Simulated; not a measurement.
All cells: G0W0@PBE, full frequency by contour deformation, all-electron datasets in plane waves (scalar-relativistic, Gaussian nuclei); response cutoff 200 eV, empty bands to 200 eV, primitive cells on a 4×4×4 mesh, no spin-orbit coupling. Band edges are those of the mesh. The mesh is coarse, the sums aren't at the basis limit and many cells are compressed or hypothetical, so the values aren't those of the ambient crystals.

Problem. Order these cells by the G0W0 correction to the gap between the Kohn-Sham band edges, largest first.
A. KF (Fm-3m), 2 atoms, 18.2 Å³ an atom
B. LiBr (Fm-3m), 2 atoms, 20.1 Å³ an atom
C. MgO (Fm-3m), 2 atoms, 8.4 Å³ an atom

Solution. A (3.61 eV), C (2.79 eV), B (2.25 eV).

Model cells at fixed atoms, which needn't be the relaxed known crystals.
